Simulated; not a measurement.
Cl started on a Na site in rocksalt NaCl, 64 atoms, charge −2

All numbers come from an electronic-structure code (PAW, plane waves, no spin–orbit coupling) at the single k point (¼, ¼, ¼) without its symmetry partners. The atoms were relaxed with PBEsol in a fixed cell; other functionals are single points on those atoms unless said otherwise. The valence top and gap of the host come from its small cell on a dense mesh, with the band extrema sought between the mesh points, lined up by the mean potential, PBEsol gap 5.01 eV, HSE06 gap 6.57 eV. The charge correction uses an assumed dielectric constant of 5.9.

Relaxed structure:

```yaml
crystal:
  lattice:
    - [11.20000, 0.00000, 0.00000]
    - [0.00000, 11.20000, 0.00000]
    - [0.00000, 0.00000, 11.20000]
  atoms:
    - { symbol: Cl, position: [0.24691, 0.99904, 0.00143] }
    - { symbol: Cl, position: [0.24182, 0.00856, 0.50048] }
    - { symbol: Cl, position: [0.24179, 0.49999, 0.99190] }
    - { symbol: Cl, position: [0.25367, 0.50133, 0.49920] }
    - { symbol: Cl, position: [0.75078, 0.99769, 0.00275] }
    - { symbol: Cl, position: [0.75245, 0.00238, 0.50232] }
    - { symbol: Cl, position: [0.75244, 0.49813, 0.99807] }
    - { symbol: Cl, position: [0.80795, 0.48049, 0.52006] }
    - { symbol: Cl, position: [0.99907, 0.24688, 0.00147] }
    - { symbol: Cl, position: [0.00867, 0.24175, 0.50047] }
    - { symbol: Cl, position: [0.99773, 0.75076, 0.00272] }
    - { symbol: Cl, position: [0.00242, 0.75240, 0.50226] }
    - { symbol: Cl, position: [0.50003, 0.24182, 0.99188] }
    - { symbol: Cl, position: [0.50135, 0.25356, 0.49926] }
    - { symbol: Cl, position: [0.49818, 0.75245, 0.99786] }
    - { symbol: Cl, position: [0.48064, 0.80777, 0.51975] }
    - { symbol: Cl, position: [0.99774, 0.99771, 0.24970] }
    - { symbol: Cl, position: [0.99906, 0.99899, 0.75357] }
    - { symbol: Cl, position: [0.00241, 0.49820, 0.24806] }
    - { symbol: Cl, position: [0.00866, 0.49998, 0.75872] }
    - { symbol: Cl, position: [0.49821, 0.00257, 0.24802] }
    - { symbol: Cl, position: [0.50001, 0.00856, 0.75863] }
    - { symbol: Cl, position: [0.48050, 0.48064, 0.19252] }
    - { symbol: Cl, position: [0.50130, 0.50121, 0.74678] }
    - { symbol: Cl, position: [0.55711, 0.55683, 0.44343] }
    - { symbol: Cl, position: [0.24538, 0.24539, 0.24813] }
    - { symbol: Cl, position: [0.24948, 0.24941, 0.75106] }
    - { symbol: Cl, position: [0.24722, 0.74913, 0.25135] }
    - { symbol: Cl, position: [0.24537, 0.75233, 0.75508] }
    - { symbol: Cl, position: [0.74916, 0.24719, 0.25143] }
    - { symbol: Cl, position: [0.75241, 0.24525, 0.75521] }
    - { symbol: Cl, position: [0.74959, 0.74957, 0.25081] }
    - { symbol: Cl, position: [0.74912, 0.74902, 0.75323] }
    - { symbol: Na, position: [0.99875, 0.99874, 0.00171] }
    - { symbol: Na, position: [0.99776, 0.99771, 0.50148] }
    - { symbol: Na, position: [0.99775, 0.49896, 0.00275] }
    - { symbol: Na, position: [0.02676, 0.50067, 0.49979] }
    - { symbol: Na, position: [0.49900, 0.99775, 0.00271] }
    - { symbol: Na, position: [0.50069, 0.02664, 0.49976] }
    - { symbol: Na, position: [0.50069, 0.50072, 0.97370] }
    - { symbol: Na, position: [0.25232, 0.25229, 0.00017] }
    - { symbol: Na, position: [0.25685, 0.25678, 0.49937] }
    - { symbol: Na, position: [0.25028, 0.74698, 0.00302] }
    - { symbol: Na, position: [0.25273, 0.74946, 0.50334] }
    - { symbol: Na, position: [0.74701, 0.25020, 0.00313] }
    - { symbol: Na, position: [0.74947, 0.25268, 0.50344] }
    - { symbol: Na, position: [0.74570, 0.74569, 0.00444] }
    - { symbol: Na, position: [0.71891, 0.71868, 0.50370] }
    - { symbol: Na, position: [0.25031, 0.99744, 0.25349] }
    - { symbol: Na, position: [0.25229, 0.00030, 0.74820] }
    - { symbol: Na, position: [0.25272, 0.49713, 0.25105] }
    - { symbol: Na, position: [0.25681, 0.50111, 0.74372] }
    - { symbol: Na, position: [0.74571, 0.99595, 0.25477] }
    - { symbol: Na, position: [0.74700, 0.99732, 0.75023] }
    - { symbol: Na, position: [0.71894, 0.49669, 0.28168] }
    - { symbol: Na, position: [0.74945, 0.49701, 0.74782] }
    - { symbol: Na, position: [0.99747, 0.25024, 0.25351] }
    - { symbol: Na, position: [0.00037, 0.25227, 0.74819] }
    - { symbol: Na, position: [0.99600, 0.74574, 0.25470] }
    - { symbol: Na, position: [0.99744, 0.74694, 0.75019] }
    - { symbol: Na, position: [0.49715, 0.25288, 0.25113] }
    - { symbol: Na, position: [0.50119, 0.25673, 0.74372] }
    - { symbol: Na, position: [0.49674, 0.71867, 0.28170] }
    - { symbol: Na, position: [0.49712, 0.74935, 0.74756] }
```

Chemical potentials μ are those of reference phases of the elements at zero temperature by the same functional (the usual solids, diamond for C, grey Sn, and the molecules H2, N2, O2, F2, Cl2, Br2 and S8).

```tsv
functional	E(defect) − E(host) − Σ nμ + q·E_VBM (eV)	monopole (eV)	alignment (eV)	formation energy at E_F = VBM (eV)	moment (μB)	wall time, shared host
PBEsol	8.41	1.24	-0.21	9.44	0 (no spin)	14 s on NVIDIA GB300 (relaxation)
HSE06	10.50	1.24	-0.19	11.55	0 (no spin)	24 s on NVIDIA GB300
```

**Question.** How does the monopole term follow by hand for this cubic cell?

**Answer.** q²·α·e²/(4πε₀)/(2εL) with the Madelung constant α = 2.837 and e²/4πε₀ = 14.40 eV·Å: 4 × 2.837 × 14.40 / (2 × 5.9 × 11.200) = 1.24 eV.

HSE06 one-electron levels near the gap (the ten most localised at most), from the host's valence top, not corrected for the charge's images:

| level (eV) | spin | filling | atoms sharing it | element of the atom with most weight |
| --- | --- | --- | --- | --- |
| -0.16 | both | 2.00 | 8.0 | Cl |
| -0.12 | both | 2.00 | 10.2 | Cl |
| -0.08 | both | 2.00 | 6.8 | Cl |
| -0.04 | both | 2.00 | 7.3 | Cl |
| -0.02 | both | 2.00 | 5.8 | Cl |
| 0.13 | both | 2.00 | 9.6 | Cl |
| 0.20 | both | 2.00 | 8.8 | Cl |
| 1.45 | both | 2.00 | 1.8 | Cl |
| 1.95 | both | 2.00 | 2.2 | Cl |
| 1.97 | both | 2.00 | 2.2 | Cl |

All elements are taken at their own reference at once; growth conditions shift these energies, within the limits that competing phases set.

One k point and a cell of this size can leave errors of several tenths of an eV in such numbers.
